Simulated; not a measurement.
All numbers below come from DFT PBE, scalar-relativistic, plane waves, PAW. Cutoff 420 eV, Γ-centred meshes of about 0.25 Å⁻¹ or finer for metals and 0.3 Å⁻¹ for insulators (2π included), Gaussian smearing. Collinear spin where magnetic atoms keep a moment.

All energies are static (0 K, no zero-point motion).

Two forms of GdTi2F2 were relaxed alike.

1. (ferromagnetic moments up to 6.9 μB)

```
Gd Ti F
1.0
     4.76904    0.00000    0.00000
    -2.38452    4.13011    0.00000
     0.00000    0.00000    4.06428
Gd Ti F
1 2 2
Direct
  0.00000 0.00000 0.50000
  0.33333 0.66667 0.00000
  0.66667 0.33333 0.00000
  0.33333 0.66667 0.50000
  0.66667 0.33333 0.50000
```

2. (ferromagnetic moments up to 6.7 μB)

```
Gd Ti F
1.0
     3.08671    0.00000    0.00000
    -1.54336    2.67317    0.00000
     0.00000    0.00000    9.33338
Gd Ti F
1 2 2
Cartesian
  0.0000 0.0000 0.0000
  0.0000 1.7821 5.6896
  1.5434 0.8911 3.6438
  0.0000 1.7821 1.8591
  1.5434 0.8911 7.4743
```

Question: Which would you expect to be lower, and how large is the difference?

Answer: Cell 1 is lower, by 35 meV/atom. Cell 1 has space group P6/mmm (No. 191), 16.0 Å³/atom and no gap on its mesh; cell 2 has space group P-3m1 (No. 164), 15.4 Å³/atom and no gap. Counting F atoms around Gd and Ti (those within 1.25 times the shortest such distance or 1.15 times the sum of covalent radii, 1.27 where that leaves under three), cell 1 has Gd 6, Ti 2 and cell 2 has Gd 6, Ti 3. The lower one is the more open, so pressure narrows the difference. Both come from trial cells of a structure search, whose lowest cell (P6_3/mmc, 18.4 Å³/atom) lies 50 meV/atom below the lower of the two.

The 4f shell of Gd is treated without a Hubbard U, which places its levels poorly. Another magnetic order may lie lower. Cells relaxed within their symmetry can be saddle points. Some structure types and database cells were kept out of the candidates from the start, so a known form may be missing.

Timing: 3 of the runs behind this (PBE cell relaxation; inputs of 5 to 10 atoms) needed 6.4 to 32 min of wall time each, on one thread of Arm Neoverse N1. Launch command: `dft run input.yaml --threads 1 --pin off --max-ram 2560MiB --backend cpu --events-out ev --progress --plain --runs-dir out`. The hosts were shared, and the program was a development build.
